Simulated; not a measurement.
**Ta2P3Au: competing structures**

The calculation used DFT PBE, scalar-relativistic, plane waves, PAW. Settings: cutoff 420 eV, Γ-centred meshes spaced at most about 0.3 Å⁻¹, and about 0.25 Å⁻¹ or finer for metals (2π included), Gaussian smearing. No spin polarisation.

The zero of energy is the elements' standard structures at the same level; no fitted shifts are applied. The references include black phosphorus.

All energies are static (0 K, no zero-point motion). Larger cells and other orderings weren't all tried, so the list isn't exhaustive. These runs have no spin–orbit coupling, which can matter for Au and Ta. The reference form of P is held partly by dispersion forces, which this level lacks.

Invented guesses were relaxed alike, and ends that match in structure were merged. ΔE counts from the first row. Coordination counts P atoms around Au and Ta (those within 1.25 times the shortest such distance or 1.15 times the sum of covalent radii, 1.27 where that leaves under three; a plus sign parts nearer from farther groups; the shortest distance is added where it exceeds 1.18 times the sum of covalent radii; a slash parts the counts of unlike sites). The ends were matched against large subsets of the Crystallography Open Database and the Materials Project, so a missing match doesn't prove that a structure is unreported.

```tsv
#	reached from	type and space group	atoms	Å³/atom	coordination	ΔE (meV/atom)	gap on mesh (eV)	in databases
1	Hf2CuSb3 type (P-4m2)	P-4m2 (No. 115)	6	16.1	Ta 7, Au 4	0	0.00	no match
2	Zr2P3S type (P4mm)	P4mm (No. 99)	6	16.1	Ta 4+1/8, Au 4+4 from 3.0 Å	135	0.00	no match
3	Ti3SiC2 type (P6_3/mmc)	P6_3/mmc (No. 194)	12	17.5	Ta 6, Au 6	238	0.00	no match
4	DyB2Ru3 type (P6/mmm)	P6/mmm (No. 191)	6	16.5	Ta 6, Au 12 from 3.3 Å	335	0.00	no match
5	Eu2Si3Au type (P-6m2)	P-6m2 (No. 187)	6	16.3	Ta 6+3, Au 3	623	0.00	no match
6	random cell	P6/mmm (No. 191)	6	29.5	Ta 6 from 3.7 Å, Au 6	2453	0.00	no match
```

The lowest: Space group P-4m2 (No. 115), tetragonal, a = 3.491 Å, c = 7.920 Å. Around Ta lie 5 P at 2.58–2.63 Å, 2 Au at 2.82 Å and 2 P at 2.82 Å; P on a site of symmetry -4m2 is surrounded by 4 Au at 2.47 Å and 4 Ta at 2.82 Å; P on a site of symmetry 2mm has 5 Ta at 2.58–2.63 Å and 4 P at 2.98 Å; Au is surrounded by 4 P at 2.47 Å and 4 Ta at 2.82 Å. Its energy over the elements is −0.46 eV/atom. Whether it is stable depends on the other phases of the system, which aren't compared here. An observed structure of this formula, if there is one, may be missing.

```cif
data_structure
_symmetry_space_group_name_H-M 'P-4m2'
_symmetry_Int_Tables_number 115
_cell_length_a 3.4907
_cell_length_b 3.4907
_cell_length_c 7.9201
_cell_angle_alpha 90.000
_cell_angle_beta 90.000
_cell_angle_gamma 90.000
_cell_volume 96.51
loop_
_atom_site_label
_atom_site_type_symbol
_atom_site_symmetry_multiplicity
_atom_site_Wyckoff_symbol
_atom_site_fract_x
_atom_site_fract_y
_atom_site_fract_z
_atom_site_occupancy
Ta1 Ta 2 g 0.00000 0.50000 0.72020 1
P1 P 1 b 0.50000 0.50000 0.00000 1
P2 P 2 g 0.00000 0.50000 0.39439 1
Au1 Au 1 a 0.00000 0.00000 0.00000 1
```

The second: Space group P4mm (No. 99), tetragonal, a = 3.537 Å, c = 7.710 Å. Ta on its first site is surrounded by 4 P at 2.57 Å, 4 P at 2.75 Å and 1 Au at 2.85 Å; around Ta on its second site lie 4 P at 2.54 Å, 4 Au at 2.76 Å and 1 P at 2.87 Å; P on a site of symmetry 2mm has 4 P at 2.50 Å and 4 Ta at 2.54–2.57 Å; Au has 5 Ta at 2.76–2.85 Å, 4 P at 3.03 Å and 4 P at 3.48 Å; 1 more site not described. Counting P atoms around Au and Ta, the first has Ta 7, Au 4 and the second has Ta 4+1/8, Au 4+4 from 3.0 Å. Cells relaxed within their symmetry can be saddle points. Some types were kept out of the candidates beforehand, so the set may lack a known form.
